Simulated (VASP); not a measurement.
# ZrH (Cccm) in VASP: a series of runs

The runs below take ZrH through density of states, with PBE.

Everything below comes from runs of VASP 6.6.1. Logs are shortened: lines on timing, memory, paths and dates and some standing lists are left out, and cuts for length are marked.

## (1) Starting point

The structure is orthorhombic, space group Cccm (No. 66). Conventional cell: a = 4.549 Å, b = 4.614 Å, c = 5.001 Å, α = 90.00°, β = 90.00°, γ = 90.00°. Around Zr (site symmetry 2/m) lie 4 H at 2.05 Å. H (site symmetry 222) is surrounded by 4 Zr at 2.05 Å.

The cell was built by a generator and needn't be a form met in nature.

## (2) Density of states, PBE

POSCAR

```
ZrH                                     
1.0
    2.2742614005     -2.3068905347      0.0000000000
    2.2742614005      2.3068905347      0.0000000000
    0.0000000000      0.0000000000      5.0010370313
  Zr              H             
     2     2
Direct
     1.0000000000000000    0.5000000000000000    0.5000000000000000
     0.5000000000000000    0.0000000000000000    0.0000000000000000
     0.5000000000000000    0.5000000000000000    0.7500000000000000
     0.5000000000000000    0.5000000000000000    0.2500000000000000
```

INCAR.step1

```
SYSTEM = ZrH
PREC     = Accurate       ! precision mode
ENCUT    = 520            ! plane-wave cutoff, eV
EDIFF    = 1E-6           ! SCF threshold, eV
ISMEAR   = 0              ! smearing method
SIGMA    = 0.1            ! smearing width, eV
LREAL    = .FALSE.        ! projectors in reciprocal space
LASPH    = .TRUE.         ! aspherical terms in the spheres
NELM     = 80             ! most SCF steps
ALGO     = Normal         ! electronic algorithm
ISIF     = 2              ! what is computed and relaxed
LWAVE    = .FALSE.        ! write WAVECAR
LCHARG   = .TRUE.         ! write CHGCAR
LMAXMIX  = 4              ! l up to which the mixer works
GGA      = PE             ! functional
```

KPOINTS.step1

```
Automatic mesh
0
G
  11 11 7
  0 0 0
```

INCAR.step2

```
SYSTEM = ZrH
PREC     = Accurate       ! precision mode
ENCUT    = 520            ! plane-wave cutoff, eV
EDIFF    = 1E-6           ! SCF threshold, eV
ISMEAR   = -5             ! smearing method
SIGMA    = 0.1            ! smearing width, eV
LREAL    = .FALSE.        ! projectors in reciprocal space
LASPH    = .TRUE.         ! aspherical terms in the spheres
NELM     = 80             ! most SCF steps
ALGO     = Normal         ! electronic algorithm
ISIF     = 2              ! what is computed and relaxed
LWAVE    = .FALSE.        ! write WAVECAR
LCHARG   = .FALSE.        ! write CHGCAR
LMAXMIX  = 4              ! l up to which the mixer works
GGA      = PE             ! functional
LORBIT   = 10             ! projections on sites
NEDOS    = 2001           ! points of the DOS
ICHARG   = 11             ! starting density
```

KPOINTS.step2

```
Automatic mesh
0
G
  17 17 11
  0 0 0
```

Potentials or basis: VASP PAW PBE potentials, release 64 (Zr_sv, H).

Launch:

```sh
> cat potpaw_PBE.64/Zr_sv/POTCAR potpaw_PBE.64/H/POTCAR > POTCAR
> cp INCAR.step1 INCAR
> cp KPOINTS.step1 KPOINTS
> mpirun -np 1 vasp_std > vasp.out
> cp INCAR.step2 INCAR
> cp KPOINTS.step2 KPOINTS
> mpirun -np 1 vasp_std > vasp.out
```

OUTCAR:

```text
SYSTEM = ZrH
   PREC = Accurate
   ENCUT = 520
   EDIFF = 1E-6
   ISMEAR = -5
   LREAL = .FALSE.
   LASPH = .TRUE.
   NELM = 80
   ISIF = 2
   GGA = PE
   LORBIT = 10
   ICHARG = 11

 ion  position               nearest neighbor table
   1  0.000  0.500  0.500-   3 2.05   4 2.05   3 2.05   4 2.05   2 3.38   2 3.38   2 3.38   2 3.38
                             2 3.40   2 3.40   2 3.40   2 3.40
   2  0.500  0.000  0.000-   3 2.05   4 2.05   3 2.05   4 2.05   1 3.38   1 3.38   1 3.38   1 3.38
                             1 3.40   1 3.40   1 3.40   1 3.40
   3  0.500  0.500  0.750-   1 2.05   2 2.05   2 2.05   1 2.05
   4  0.500  0.500  0.250-   1 2.05   2 2.05   2 2.05   1 2.05

  LATTYP: Found a base centered orthorhombic cell.
 ALAT       =     4.5485228010
 B/A-ratio  =     1.0143471345
 C/A-ratio  =     1.0994859760

  Lattice vectors:

 A1 = (   2.2742614005,  -2.3068905347,   0.0000000000)
 A2 = (   2.2742614005,   2.3068905347,   0.0000000000)
 A3 = (   0.0000000000,   0.0000000000,   5.0010370313)

Analysis of symmetry for initial positions (statically):
=====================================================================
 Subroutine PRICEL returns:
 Original cell was already a primitive cell.

 Routine SETGRP: Setting up the symmetry group for a
 base centered orthorhombic supercell.

 Subroutine GETGRP returns: Found  8 space group operations
 (whereof  4 operations were pure point group operations)
 out of a pool of  8 trial point group operations.

The static configuration has the point symmetry C_2h.
 The point group associated with its full space group is D_2h.

Analysis of symmetry for dynamics (positions and initial velocities):
=====================================================================
 Subroutine PRICEL returns:
 Original cell was already a primitive cell.

 Routine SETGRP: Setting up the symmetry group for a
 base centered orthorhombic supercell.

 Subroutine GETGRP returns: Found  8 space group operations
 (whereof  4 operations were pure point group operations)
 out of a pool of  8 trial point group operations.

The dynamic configuration has the point symmetry C_2h.
 The point group associated with its full space group is D_2h.

 Subroutine INISYM returns: Found  8 space group operations
 (whereof  4 operations are pure point group operations),
 and found     1 'primitive' translations

----------------------------------------------------------------------------------------

                                     Primitive cell

  volume of cell :      52.4756

  direct lattice vectors                    reciprocal lattice vectors
     2.274261400 -2.306890535  0.000000000     0.219851597 -0.216741970  0.000000000
     2.274261400  2.306890535  0.000000000     0.219851597  0.216741970  0.000000000
     0.000000000  0.000000000  5.001037031     0.000000000  0.000000000  0.199958527

  length of vectors
     3.239445764  3.239445764  5.001037031     0.308726102  0.308726102  0.199958527

  position of ions in fractional coordinates (direct lattice)
     0.000000000  0.500000000  0.500000000
     0.500000000  0.000000000  0.000000000
     0.500000000  0.500000000  0.750000000
     0.500000000  0.500000000  0.250000000

  ion indices of the primitive-cell ions
   primitive index   ion index
                 1           1
                 2           2
                 3           3
                 4           4

----------------------------------------------------------------------------------------

 KPOINTS: Automatic mesh

Automatic generation of k-mesh.
 Grid dimensions read from file:
 generate k-points for:   17   17   11

 Generating k-lattice:

  Cartesian coordinates                     Fractional coordinates (reciprocal lattice)
     0.012932447 -0.012749528  0.000000000     0.058823529  0.000000000  0.000000000
     0.012932447  0.012749528  0.000000000     0.000000000  0.058823529  0.000000000
     0.000000000  0.000000000  0.018178048     0.000000000  0.000000000  0.090909091

  Length of vectors
     0.018160359  0.018160359  0.018178048

  Shift w.r.t. Gamma in fractional coordinates (k-lattice)
     0.000000000  0.000000000  0.000000000

 TETIRR: Found   4776 inequivalent tetrahedra from    19074

 Subroutine IBZKPT returns following result:
 ===========================================

 Found    486 irreducible k-points:

 Following reciprocal coordinates:
            Coordinates               Weight
  0.000000  0.000000  0.000000      1.000000
  0.058824 -0.000000  0.000000      4.000000
  0.117647 -0.000000  0.000000      4.000000
  0.176471 -0.000000  0.000000      4.000000
  0.235294 -0.000000  0.000000      4.000000
  0.294118 -0.000000  0.000000      4.000000
[... 16 lines left out ...]
 -0.176471  0.058824  0.000000      4.000000
 -0.117647  0.058824  0.000000      4.000000
 [... further k-points ...]
   k-points           NKPTS =    486   k-points in BZ     NKDIM =    486   number of bands    NBANDS=     17
[... 43 lines left out ...]
 Fermi weights with tetrahedron method with Bloechl corrections
  energy-cutoff  :      520.00
  volume of cell :       52.48
 maximum number of plane-waves:      1442

 number of electron      25.9999998 magnetization

 Free energy of the ion-electron system (eV)
  ---------------------------------------------------
  ext. energy  EPLUGINS =         0.00000000
  ---------------------------------------------------
  free energy    TOTEN  =       -25.53286432 eV

  energy without entropy =      -25.53286432  energy(sigma->0) =      -25.53286432

 E-fermi :   8.1671     XC(G=0): -10.9942

 val. band max:        8.1815262519   @ k =  -0.1176   0.1176   0.1818
 cond. band min:       8.1302998139   @ k =  -0.3529   0.2941   0.3636
 fundamental gap:     -0.0512264380
 Fermi energy:         8.1671300275

 k-point     1 :       0.0000    0.0000    0.0000
  band No.  band energies     occupation
      1     -40.8056      2.00000
      2     -40.7060      2.00000
      3     -19.1583      2.00000
      4     -18.6750      2.00000
      5     -18.6623      2.00000
      6     -18.4905      2.00000
[... 9 lines left out ...]
     16      10.3215      0.00000
     17      11.5376      0.00000

 k-point     2 :       0.0588   -0.0000    0.0000
  band No.  band energies     occupation
      1     -40.8034      2.00000
      2     -40.7054      2.00000
      3     -19.1507      2.00000
      4     -18.6876      2.00000
      5     -18.6643      2.00000
      6     -18.4939      2.00000
[... 9 lines left out ...]
     16      10.3411      0.00000
     17      11.4633      0.00000

 k-point     3 :       0.1176   -0.0000    0.0000
  band No.  band energies     occupation
      1     -40.7968      2.00000
      2     -40.7038      2.00000
      3     -19.1284      2.00000
      4     -18.7352      2.00000
      5     -18.6580      2.00000
      6     -18.5201      2.00000
[... 9 lines left out ...]
     16      10.4080      0.00000
     17      11.2657      0.00000

 k-point     4 :       0.1765   -0.0000    0.0000
  band No.  band energies     occupation
      1     -40.7865      2.00000
      2     -40.7016      2.00000
      3     -19.0924      2.00000
      4     -18.8087      2.00000
      5     -18.6464      2.00000
      6     -18.5969      2.00000
[... 9 lines left out ...]
     16      10.5505      0.00000
     17      10.9882      0.00000
[... 343 lines left out ...]
      1     -40.7716      2.00000
      2     -40.6985      2.00000
      3     -19.0401      2.00000
      4     -18.8977      2.00000
      5     -18.6885      2.00000
      6     -18.6457      2.00000
[... 9 lines left out ...]
     16      10.4127      0.00000
     17      10.9778      0.00000

 k-point    23 :      -0.1765    0.0588    0.0000
  band No.  band energies     occupation
      1     -40.7845      2.00000
      2     -40.7007      2.00000
      3     -19.0866      2.00000
      4     -18.8098      2.00000
      5     -18.6599      2.00000
      6     -18.5986      2.00000
[... 9 lines left out ...]
     16      10.4395      0.00000
     17      10.9931      0.00000

 k-point    24 :      -0.1176    0.0588    0.0000
  band No.  band energies     occupation
      1     -40.7947      2.00000
      2     -40.7030      2.00000
      3     -19.1218      2.00000
      4     -18.7374      2.00000
      5     -18.6702      2.00000
      6     -18.5228      2.00000
[... 9 lines left out ...]
     16      10.3827      0.00000
     17      11.2036      0.00000

 [... further k-points ...]

------------------------ aborting loop because EDIFF is reached ----------------------------------------

  FORCE on cell =-STRESS in cart. coord.  units (eV):
  Direction    XX          YY          ZZ          XY          YZ          ZX
  --------------------------------------------------------------------------------------
  -------------------------------------------------------------------------------------
  Total       -0.0210233     -0.0377764     -0.0452247      0.0000000      0.0000000      0.0000000
  in kB       -0.6418795     -1.1533828     -1.3807928      0.0000000      0.0000000      0.0000000
  external PRESSURE =      -1.0586850 kB  Pullay stress =       0.0000000 kB

 VOLUME and BASIS-vectors are now :
 -----------------------------------------------------------------------------
  energy-cutoff  :      520.00
  volume of cell :       52.48
      direct lattice vectors                 reciprocal lattice vectors
     2.274261400 -2.306890535  0.000000000     0.219851597 -0.216741970  0.000000000
     2.274261400  2.306890535  0.000000000     0.219851597  0.216741970  0.000000000
     0.000000000  0.000000000  5.001037031     0.000000000  0.000000000  0.199958527

 POSITION                                       TOTAL-FORCE (eV/Angst)
 -----------------------------------------------------------------------------------
      1.13713      1.15345      2.50052         0.000000      0.000000     -0.000000
      1.13713     -1.15345      0.00000         0.000000      0.000000     -0.000000
      2.27426      0.00000      3.75078         0.000000      0.000000      0.000000
      2.27426      0.00000      1.25026         0.000000     -0.000000     -0.000000
 -----------------------------------------------------------------------------------
    total drift:                                0.000000      0.000000     -0.000000

  FREE ENERGIE OF THE ION-ELECTRON SYSTEM (eV)
  ---------------------------------------------------
  free  energy   TOTEN  =       -25.5328643215 eV

  energy  without entropy=      -25.5328643215  energy(sigma->0) =      -25.53286432

 total charge

# of ion       s       p       d       tot
------------------------------------------
    1        2.179   5.990   1.584   9.753
    2        2.179   5.990   1.584   9.753
    3        0.590   0.016   0.000   0.606
    4        0.590   0.016   0.000   0.606
--------------------------------------------------
tot          5.539  12.012   3.167  20.718
```

Run time: 2.3 min. Hardware: 1 thread of Intel Xeon 6975P-C (Granite Rapids), shared host; peak memory 0.46 GiB.

Results:

* Valence electrons inside the program's atomic spheres: Zr 9.75; H 0.61

States per cell in windows of 1 eV (zero at the Fermi level; states under -8 eV left out):
```csv
from (eV),total,Zr1_d,Zr2_d,H3_s,H4_s,Zr1_p,Zr2_p
-8.0,0.59,0.03,0.03,0.07,0.07,0.01,0.01
-7.0,1.35,0.12,0.12,0.18,0.18,0.02,0.02
-6.0,1.43,0.10,0.10,0.21,0.21,0.04,0.04
-5.0,0.58,0.03,0.03,0.09,0.09,0.02,0.02
-4.0,0.01,0.00,0.00,0.00,0.00,0.00,0.00
-3.0,1.24,0.24,0.24,0.01,0.01,0.01,0.01
-2.0,2.68,0.56,0.56,0.02,0.02,0.03,0.03
-1.0,2.11,0.51,0.51,0.00,0.00,0.04,0.04
0.0,2.27,0.69,0.69,0.00,0.00,0.02,0.02
1.0,2.66,0.90,0.90,0.00,0.00,0.02,0.02
2.0,2.02,0.72,0.72,0.00,0.00,0.01,0.01
3.0,0.91,0.35,0.35,0.00,0.00,0.01,0.01
4.0,0.13,0.05,0.05,0.00,0.00,0.00,0.00
5.0,0.00,0.00,0.00,0.00,0.00,0.00,0.00
6.0,0.00,0.00,0.00,0.00,0.00,0.00,0.00
```

Caveat: tetrahedron occupations give inexact forces and stress in metals.

[end of part 1 of 2]
